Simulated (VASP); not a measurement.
# BaCeO3: single point with PBEsol+U

The system is BaCeO3.

```xyz
20
Lattice="-4.4248 4.4248 4.4248 4.4248 -4.4248 4.4248 4.4248 4.4248 -4.4248" Properties=species:S:1:pos:R:3 pbc="T T T"
Ba    4.4248    0.0000    0.0000
Ba    0.0000    4.4248    0.0000
Ba    0.0000    0.0000    4.4248
Ba    0.0000    0.0000    0.0000
Ce    2.2124    2.2124    2.2124
Ce    2.2124    2.2124   -2.2124
Ce    2.2124   -2.2124    2.2124
Ce   -2.2124    2.2124    2.2124
O     0.0000    2.2124    2.2124
O     4.4248   -2.2124    2.2124
O     4.4248    2.2124   -2.2124
O     4.4248    2.2124    2.2124
O     2.2124    2.2124    0.0000
O     2.2124    2.2124    4.4248
O    -2.2124    2.2124    4.4248
O     2.2124   -2.2124    4.4248
O     2.2124    0.0000    2.2124
O    -2.2124    4.4248    2.2124
O     2.2124    4.4248    2.2124
O     2.2124    4.4248   -2.2124
```

The cell comes from a database or a generator and needn't be the stable form of this composition.

The cell isn't the ideal one: the perfect crystal in a cell of 20 atoms.

```yaml
Program: VASP 6.6.1
Task: single point
Functional: PBEsol
Potentials_or_basis: VASP PAW PBE potentials, release 64 (Ba_sv, Ce, O)
Cutoff: 520 eV
k_mesh: 2 × 2 × 2, shifted
Occupations: gaussian, width 0.02 eV
Spin: no spin polarisation
Hubbard_terms: Ce f U = 4.0 eV
Dipole_correction: no
Further_INCAR_settings: LREAL = Auto; ALGO = Normal; EDIFF = 1e-06; NBANDS = 96
```

```
Pressure               : 2.3 GPa
Band gap on the k mesh : 2.99 eV
```

Levels at points of the mesh, in eV from the valence-band top:
| k point | band 76 | band 77 | band 78 | band 79 | band 80 | band 81 | band 82 | band 83 | band 84 | band 85 |
| --- | --- | --- | --- | --- | --- | --- | --- | --- | --- | --- |
| (0.25, 0.25, 0.25) | -0.97 | -0.89 | -0.89 | -0.89 | -0.89 | 3.19 | 3.19 | 3.19 | 3.19 | 3.22 |

Eigenvalues of the final occupation matrices:
```tsv
site	spin	trace	eigenvalues
site 5 f	1	0.44	0.00 0.03 0.03 0.03 0.12 0.12 0.12
site 5 f	2	0.44	0.00 0.03 0.03 0.03 0.12 0.12 0.12
site 6 f	1	0.44	0.00 0.03 0.03 0.03 0.12 0.12 0.12
site 6 f	2	0.44	0.00 0.03 0.03 0.03 0.12 0.12 0.12
site 7 f	1	0.44	0.00 0.03 0.03 0.03 0.12 0.12 0.12
site 7 f	2	0.44	0.00 0.03 0.03 0.03 0.12 0.12 0.12
site 8 f	1	0.44	0.00 0.03 0.03 0.03 0.12 0.12 0.12
site 8 f	2	0.44	0.00 0.03 0.03 0.03 0.12 0.12 0.12
```

Wall time 5 min on 1 thread of Intel(R) Xeon(R) Platinum 8559C (Emerald Rapids) (shared host), peak memory 0.51 GiB.

Caveat: the PAW data sets were made with another functional, which shifts forces and pressure a little; spin-orbit coupling is left out, which moves the levels of the heavy elements. A k mesh can miss the band edges.
